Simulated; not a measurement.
**SbRu: all-electron results**

```
CELL_PARAMETERS angstrom
0.00000 2.69425 2.69425
2.69425 0.00000 2.69425
2.69425 2.69425 0.00000
ATOMIC_POSITIONS crystal
Ru 0.00000 0.00000 0.00000
Sb 0.50000 0.50000 0.50000
```

Atoms are numbered in the order listed.

The cell was built from the rocksalt type and relaxed in the same program, and has space group Fm-3m; it needn't be a known or the stable phase.

Spin polarisation is left out, and whether a magnetic state lies lower isn't shown here.

No spin–orbit coupling, which matters for the heavy atoms here.

Levels of theory: DFT, PBE, all-electron LAPW, scalar-relativistic; DFT, PBE, PAW with the program's default frozen-core files, scalar-relativistic.

For LAPW: a Γ-centred 12×12×12 k mesh, Fermi–Dirac smearing of 0.08 eV, basis error target 0.5 meV/atom, no spin polarisation. PAW takes a cutoff of 420 eV at this cell. The runs share mesh, smearing and spin set-up. Values come from LAPW unless marked.

| Quantity | Value |
| --- | --- |
| Band gap | none: with an odd electron count and no spin polarisation the bands can't all be full, a metal in this set-up (spin order or a larger cell could open a gap) |
| Density of states at the Fermi level (0.2 eV bin) | 2.52 states/eV per cell |
| Löwdin charges (with 0.10 e of the cell spilling out of the atomic basis, so their sizes and signs hang on that basis) | Ru1 -0.16, Sb2 0.26 e |
| Bader charges (from the PAW run) | Ru1 -0.31, Sb2 +0.31 e |
| Volume per atom | 19.56 Å³ |
| Pressure at this cell | 0.3 kbar |

Run times: of two timed runs behind this (inputs of 2 atoms), the shorter took 18 s of wall time and the longer 55 s, on one thread of Arm Neoverse V1. Launch command: `dft run input.yaml --threads 1 --pin off --max-ram 2048MiB --backend cpu --events-out ev --progress --plain --runs-dir out`. The hosts were shared with other jobs. The program was a development build.
